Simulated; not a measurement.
Input

```yaml
crystal:
  lattice:
    - [14.0, 0.0, 0.0]
    - [0.0, 14.4, 0.0]
    - [0.0, 0.0, 14.8]
  atoms:
    - { symbol: Sb, position: [0.5, 0.5, 0.5], spin: 1.0 }
  symmetry: { detect: false, time_reversal: true }
hamiltonian:
  xc: rpbe
  pseudopotentials:
    kind: paw
    paw:
      Sb: "pseudopotentials/Sb.paw"
basis:
  ecutwfc: 420
  fft_grid_basis: typed
kpoints:
  mp_grid: { grid: [1, 1, 1], shift: [0, 0, 0] }
magnetization:
  spin_polarized: true
scf:
  occupations: { method: fermi_dirac, width: 0.01 }
output:
  write_density: true
  write_potential: true
  elf: true
  volumetric_format: npy
```

Output

```
Engine: dft, aarch64-unknown-linux-gnu
Pseudopotentials: kind: paw
Pseudopotential: Sb, paw, valence charge 15, recommended cutoff 420 eV (normal) 
Functional definition: RPBE
  parameter kappa = 0.804
  parameter beta = 0.06672455060314922
  exchange = rpbe_x(kappa = kappa, mu = beta*pi^2/3)
  correlation = pbe_c(beta = beta)
Crystal: 1 atoms, lattice volume = 2983.680 Å³
Basis set: ecut = 420 eV, 58327 PW (Γ)
Bands: 12, of which v1, the nominal top of the filled ones, is band 8 counted from 1 (7 counted from 0)
Symmetry: 1 space group operations
k-points: 1
Non-local potential: Sb, projectors of the file, l = 0: 2, l = 1: 2, l = 2: 2, l = 3: 2
PAW form: soft (Blöchl's): semilocal exchange-correlation on the pseudo side does not see the compensation charge
PAW frozen core: Sb, regenerated for the run's functional, and the local potential with it (the file was generated under x = pbe(κ = 0.804, μ = 0.2195149727645171), c = pbe(β = 0.06672455060314922))
PAW one-centre angular grid: Sb, 590 points (default); XC on 64 Gauss nodes
Initial density: superposition of atomic densities (neutral atoms: chi_scale 0, normalization atom)
Starting moments: Σ|m| = 1 μB on 1 of 1 site
Initial wavefunctions: pseudopotential atomic-orbital guess
Functional: x = rpbe, c = pbe(β = 0.06672455060314922)
iter 1 solved again at ethr=6.04e-6 eV; its pass at ethr=3.10e-3 eV (dr2=9.06e-4 eV) is discarded
SCF iter   1: F=—  HF=-6489.703725 eV  |F-HF|=—  |Δ(HF+E_count)|=         —  Δρ=5.51e-3 (↑5.40e-3 ↓5.51e-3)  dr2=6.04e-4  dr2_m=8.14e-1  M=3.000 μB ∫|m|=3.000 μB  β_m=1.00  ethr=6.04e-6  ⟨swp⟩=6.0  Hψ=250  notcnv=0
spin=Collinear: Resta preconditioning applied to the charge; magnetization (m = ρ↑ − ρ↓) channel mixes plain (no charge-response kernel on spin).
SCF iter   2: F=—  HF=-6490.848737 eV  |F-HF|=—  |Δ(HF+E_count)|=    1.15e0  Δρ=3.55e-4 (↑3.44e-4 ↓3.55e-4)  dr2=6.49e-3  dr2_m=2.81e-3  M=3.000 μB ∫|m|=3.000 μB  β_m=1.00  ethr=4.03e-6  ⟨swp⟩=9.5  Hψ=127  notcnv=0
SCF iter   3: F=—  HF=-6490.894560 eV  |F-HF|=—  |Δ(HF+E_count)|=   4.58e-2  Δρ=1.57e-4 (↑1.57e-4 ↓1.13e-4)  dr2=4.87e-3  dr2_m=1.07e-4  M=3.000 μB ∫|m|=3.000 μB  β_m=1.00  ethr=4.03e-6  ⟨swp⟩=5.5  Hψ=70  notcnv=0
SCF iter   4: F=—  HF=-6490.922381 eV  |F-HF|=—  |Δ(HF+E_count)|=   2.78e-2  Δρ=6.22e-5 (↑6.22e-5 ↓5.64e-5)  dr2=6.54e-4  dr2_m=2.67e-5  M=3.000 μB ∫|m|=3.000 μB  β_m=1.00  ethr=4.03e-6  ⟨swp⟩=5.0  Hψ=63  notcnv=0  defer=2
SCF iter   5: F=—  HF=-6490.937151 eV  |F-HF|=—  |Δ(HF+E_count)|=   1.48e-2  Δρ=3.39e-5 (↑3.39e-5 ↓3.15e-5)  dr2=1.63e-4  dr2_m=7.88e-6  M=3.000 μB ∫|m|=3.000 μB  β_m=1.00  ethr=4.03e-6  ⟨swp⟩=3.5  Hψ=43  notcnv=0  defer=2
SCF iter   6: F=—  HF=-6490.944633 eV  |F-HF|=—  |Δ(HF+E_count)|=   7.48e-3  Δρ=1.61e-5 (↑1.61e-5 ↓9.82e-6)  dr2=1.63e-5  dr2_m=3.22e-6  M=3.000 μB ∫|m|=3.000 μB  β_m=1.00  ethr=1.09e-6  ⟨swp⟩=5.0  Hψ=53  notcnv=0  defer=2
SCF iter   7: F=—  HF=-6490.948223 eV  |F-HF|=—  |Δ(HF+E_count)|=   3.59e-3  Δρ=1.28e-5 (↑1.28e-5 ↓7.17e-6)  dr2=2.37e-5  dr2_m=1.05e-6  M=3.000 μB ∫|m|=3.000 μB  β_m=0.30  ethr=1.09e-7  ⟨swp⟩=2.0  Hψ=43  notcnv=0  defer=2
Mixer restart at iter 7: flushing history
spin-set hold released at iteration 7 (site moments contracting): the magnetisation degrees of freedom join the quasi-Newton model from the next iteration; the mixer history was flushed
SCF iter   8: F=—  HF=-6490.950054 eV  |F-HF|=—  |Δ(HF+E_count)|=   1.83e-3  Δρ=1.20e-5 (↑1.20e-5 ↓7.60e-6)  dr2=8.04e-6  dr2_m=1.96e-6  M=3.000 μB ∫|m|=3.000 μB  β_m=0.65  ethr=1.09e-7  ⟨swp⟩=2.0  Hψ=37  notcnv=0  defer=2
SCF iter   9: F=—  HF=-6490.951847 eV  |F-HF|=—  |Δ(HF+E_count)|=   1.79e-3  Δρ=7.50e-6 (↑7.50e-6 ↓4.13e-6)  dr2=1.55e-7  dr2_m=9.20e-7  M=3.000 μB ∫|m|=3.000 μB  β_m=0.76  ethr=5.36e-8  ⟨swp⟩=2.5  Hψ=41  notcnv=0  defer=2
SCF iter  10: F=—  HF=-6490.951847 eV  |F-HF|=—  |Δ(HF+E_count)|=   2.48e-7  Δρ=1.72e-6 (↑1.49e-6 ↓1.72e-6)  dr2=2.18e-8  dr2_m=6.79e-8  M=3.000 μB ∫|m|=3.000 μB  β_m=0.86  ethr=6.67e-10  ⟨swp⟩=19.0  Hψ=175  notcnv=0
SCF iter  11: F=-6490.951847 eV  HF=-6490.951847 eV  |F-HF|=1.80e-8  |Δ(HF+E_count)|=   3.27e-8  Δρ=4.85e-7 (↑4.85e-7 ↓2.00e-7)  dr2=1.40e-8  dr2_m=5.89e-10  M=3.000 μB ∫|m|=3.000 μB  ethr=1.45e-10  ⟨swp⟩=5.0  Hψ=79  notcnv=0
SCF 1 converged in 11 iterations: F = -6490.951847 eV  dr2 = 1.40e-8
iteration 11: the least curvature of the free energy that was read at this close is 0.769 (0.976 in the run's own bands): not negative
WARN: The output density's exchange-correlation potential varies sharply where the density is thin. Do not read a vacuum level from v_tot or v_xc, or from such a field of the output density. On a cell that repeats whose density bears no net charge and no dipole along the vacuum's axis use v_es (v_loc + v_h of the components); under efield.dipole_correction with no amplitude use v_es + v_field, which holds any external_charges[].barrier, or the levels of the report's work_function block, which leave it out; under a non-zero efield.amplitude the vacuum is tilted and has no level; on a cell that repeats and bears such a dipole with no correction it is tilted too, and efield.dipole_correction with no amplitude gives each side of its ramp a level where efield: is served; in a cell that repeats whose density bears a net charge (total_charge, or a fill off its count) it is curved and has none; of a slab under crystal.periodic whose density bears no net charge use v_es, which has a level on each side, short of where the two are joined; of another it falls or rises all the way out and has none; of a slab beside external_charges read slab_vacuum_level instead, which it has where they leave it neutral. The grid or the basis barely resolves most such structure, and the values can differ between equally converged runs; as a rule a tighter scf.convergence.dr2_threshold does not remove it. Where the density itself ripples (under the LDA too) a higher basis.ecutwfc lessens it. The files hold the spikes' plane waves up to the density's cutoff. Files: v_tot_of_output_density and the like, and their columns of v_z.tsv (output.write_potential); v_xc_of_output_density and the like, and their columns of v_comp_z.tsv (output.write_potential_components). Measured: with its Gaussian average of σ = 0.25 Å subtracted twice, the exchange-correlation potential is over 0.1 eV at 5344 of the grid points where the equally averaged density (valence and model cores) is under 1e-3 e/Å³, and 5.27 eV at the most among them, at an averaged density of 1.0e-4 e/Å³. The input density's (outcome.potential() and, of a run that writes arrays, v_tot and v_xc) is over 0.1 eV, so measured, at 5497 points of its own thin density, 5.27 eV at the most. See output.write_potential in the manual, Limitations
SCF converged after 11 iterations
Magnetization: 3.0000 μB (9.0000 up, 6.0000 down)
Absolute magnetization: 3.0098 μB (∫|ρ↑−ρ↓|, with the PAW one-centre terms)
Spin contamination: 0.0012 ħ² per cell (⟨S²⟩ above its minimum at these occupations)
Per-site moments (μB) at R_I (Å): [(2.999964031904134, 5.775)]
Free energy (F): -6490.951847 eV
Harris-Foulkes:  -6490.951847 eV  (|F-HF|=1.80e-8)
Internal energy: -6490.951847 eV  (E = F + TS)
E sigma→0 (E₀):  -6490.951847 eV
Fermi energy:    -4.285590 eV
--- Per-component energies (eV) ---
  E_band       = -370.654170
  E_kinetic    = 205.066338
  E_local      = -3684.387713  (includes V_loc(G=0)·N_el)
  E_nonlocal   = 360.516696
  E_hartree    = 1666.880720
  E_xc         = -137.017109
  E_vxc        = -93.397171  (∫ρ·V_xc dr)
  E_paw        = -4582.981152  (= ΣΔE_a)
  E_vpaw       = -492.222131  (= ΣTr[D̂ρ^β])
  E_aug_tail   = -0.000001  (compensation charges beyond the density's cutoff)
  E_ewald      = -319.019804
  E_core_change = -0.009821  (= ΣΔE_core)
  E_smearing   = -0.000000  (= −TS)
  E_closure    = -0.000000  (closes the sum)
  Σ components = -6490.951847   (vs F -6490.951847, Δ=0.00e0)
--- Band table (eV) ---
  k-point 0 ↑: bands = ["-33.1525", "-33.1525", "-33.1525", "-33.1525", "-33.1525", "-13.2311", "-5.3005", "-5.3005", "-5.3005", "-0.5931", "0.3719", "0.3982"]
  k-point 0 ↓: bands = ["-32.9015", "-32.9015", "-32.9015", "-32.9015", "-32.9015", "-11.2513", "-3.2707", "-3.2707", "-3.2706", "0.0327", "0.6939", "0.7959"]
```

Command:

```sh
dft run input.yaml --threads 4 --pin off --max-ram 8192MiB --backend cpu --events-out ev --progress --plain --runs-dir out
```

On 4 threads of Arm Neoverse V2 (shared host) this took about 11 s of wall time and 38 s of CPU time, with 1.5 GiB at the peak.
